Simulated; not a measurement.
Density of states of a YAgIrPd cell (elements on a fcc lattice, relaxed), per eV and atom, broadened by Gaussian smearing of width 0.1 eV and averaged over bins of 0.3 eV, from 8 eV under the Fermi level at most up to where the solved bands end.

Computed with DFT PBEsol, scalar-relativistic, plane waves, PAW.

Cutoff 420 eV; k points 6×5×6 on the computed 16-atom cell (Γ-centred); Gaussian smearing, width 0.10 eV; no spin polarisation.

```yaml
crystal:
  lattice:
    - [-4.90282, 3.76833, -4.62663]
    - [5.71462, 3.86924, 3.87360]
    - [4.06116, -3.02140, -2.99849]
  atoms:
    - { symbol: Y, position: [0.64182, 0.01692, 0.61963] }
    - { symbol: Y, position: [0.65651, 0.50569, 0.63370] }
    - { symbol: Y, position: [0.11560, 0.24168, 0.36609] }
    - { symbol: Y, position: [0.10486, 0.74256, 0.37147] }
    - { symbol: Pd, position: [0.37124, 0.11773, 0.75646] }
    - { symbol: Pd, position: [0.86856, 0.87207, 0.49789] }
    - { symbol: Pd, position: [0.88098, 0.87822, 0.99629] }
    - { symbol: Pd, position: [0.88546, 0.37843, 0.00877] }
    - { symbol: Ag, position: [0.13477, 0.25424, 0.87840] }
    - { symbol: Ag, position: [0.37747, 0.62738, 0.76653] }
    - { symbol: Ag, position: [0.62278, 0.99777, 0.11481] }
    - { symbol: Ag, position: [0.61128, 0.49110, 0.11791] }
    - { symbol: Ir, position: [0.87616, 0.37553, 0.49919] }
    - { symbol: Ir, position: [0.37332, 0.11429, 0.22312] }
    - { symbol: Ir, position: [0.37696, 0.63333, 0.24744] }
    - { symbol: Ir, position: [0.13184, 0.75069, 0.89721] }
```

```
E − E_F (eV) total Ag 4d Pd 4d Ir 5d Y 4d
       -7.50  0.012  0.000  0.000  0.000  0.000
       -7.20  0.045  0.001  0.000  0.000  0.000
       -6.90  0.083  0.002  0.001  0.001  0.001
       -6.60  0.119  0.006  0.003  0.002  0.003
       -6.30  0.184  0.025  0.006  0.006  0.007
       -6.00  0.579  0.334  0.032  0.028  0.036
       -5.70  1.527  1.098  0.089  0.099  0.060
       -5.40  1.786  1.277  0.139  0.136  0.075
       -5.10  1.689  1.153  0.170  0.119  0.082
       -4.80  1.572  1.064  0.181  0.121  0.074
       -4.50  1.546  0.990  0.213  0.142  0.077
       -4.20  1.162  0.473  0.307  0.174  0.085
       -3.90  1.274  0.298  0.480  0.267  0.101
       -3.60  1.467  0.257  0.649  0.332  0.108
       -3.30  1.492  0.209  0.819  0.271  0.093
       -3.00  1.541  0.179  0.906  0.269  0.088
       -2.70  1.755  0.165  0.990  0.370  0.115
       -2.40  1.579  0.120  0.801  0.412  0.128
       -2.10  1.409  0.100  0.528  0.542  0.121
       -1.80  1.396  0.091  0.431  0.624  0.127
       -1.50  1.257  0.073  0.331  0.611  0.119
       -1.20  1.230  0.070  0.255  0.672  0.118
       -0.90  1.003  0.049  0.168  0.578  0.102
       -0.60  0.852  0.035  0.121  0.485  0.100
       -0.30  0.688  0.024  0.088  0.376  0.096
        0.00  0.509  0.016  0.056  0.240  0.090
        0.30  0.355  0.011  0.033  0.137  0.078
        0.60  0.338  0.012  0.031  0.103  0.085
        0.90  0.324  0.011  0.026  0.074  0.099
        1.20  0.368  0.012  0.027  0.061  0.129
```

The columns after the total are the largest Löwdin projections on the valence shells of the potentials, so they needn't add up, and the weight of a shell that a potential lacks goes to other orbitals. The cell has no gap on the mesh.

Spin-orbit coupling is left out, which matters for the bands of heavy elements.

Cost: 2 runs of about 12 core-minutes in all (earlier runs that led there not counted), on Intel Xeon 6975P-C (Granite Rapids) (shared hosts).